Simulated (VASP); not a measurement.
Input of a VASP 6.6.1 run:

Contents of INCAR:

```
SYSTEM = KB3H3
PREC = Accurate ; ENCUT = 520
EDIFF = 1E-7 ; ISMEAR = 1
SIGMA = 0.15 ; LREAL = .False.
LASPH = .True. ; NELM = 80
ALGO = Fast ; ISIF = 2
LWAVE = .False. ; LCHARG = .False.
GGA = PE ; NBANDS = 34
```

Contents of KPOINTS:

```
Automatic mesh
0
Gamma
  3 3 3
  0 0 0
```

Contents of POSCAR:

```
KB3H3
1.0
   -0.0702170000      4.5038130000      4.5665330000
    4.3266330000      0.0543350000      4.4419810000
    4.4571160000      4.5097440000     -0.0761480000
B K H
6 2 6
Direct
    0.8667774515      0.1403363085      0.1305096859
    0.1372387643      0.8624087516      0.1371885610
    0.1381910025      0.8659485205      0.8702086534
    0.8776991505      0.1354205409      0.8551847024
    0.1377399874      0.1364110752      0.8615932430
    0.8668712165      0.8592505489      0.1385279890
    0.2466944248      0.2478448201      0.2516574764
    0.7463126849      0.7493029446      0.7537026164
    0.7343929030      0.2974370008      0.2782992687
    0.2790383595      0.6920991785      0.2963082162
    0.2840354169      0.7218074978      0.7122484528
    0.7248905479      0.2627466556      0.7069031385
    0.3213753027      0.2459657416      0.7182995720
    0.7233308601      0.7133677073      0.2641440922
```

Potentials or basis: VASP PAW PBE potentials, release 64 (B, K_sv, H).

Launch:

```sh
$ cat potpaw_PBE.64/B/POTCAR potpaw_PBE.64/K_sv/POTCAR potpaw_PBE.64/H/POTCAR > POTCAR
$ mpirun -np 1 vasp_std > vasp.out
```

Q: Predict the pressure.

A: -4.2 GPa.

Q: Estimate the largest force.

A: 4.043 eV/Å.

Q: Predict the band gap on the k mesh.

A: 4.34 eV, indirect (least direct gap 4.46 eV).

Stress tensor (GPa, compression positive):
```
-1.94 -1.21  1.92
-1.21 -4.43 -0.20
 1.92 -0.20 -6.22
```

Caveat: an odd mesh through Γ misses points on the zone boundary, where band edges often lie; forces of over 1 eV/Å show positions far from the minimum, so gaps and moduli don't describe the material at rest.

Run time: the PBE single point behind this (14 atoms in its input) took 4.1 min on one MPI rank of Intel Xeon Platinum 8259CL (Skylake/Cascade Lake). The host was shared with other jobs.
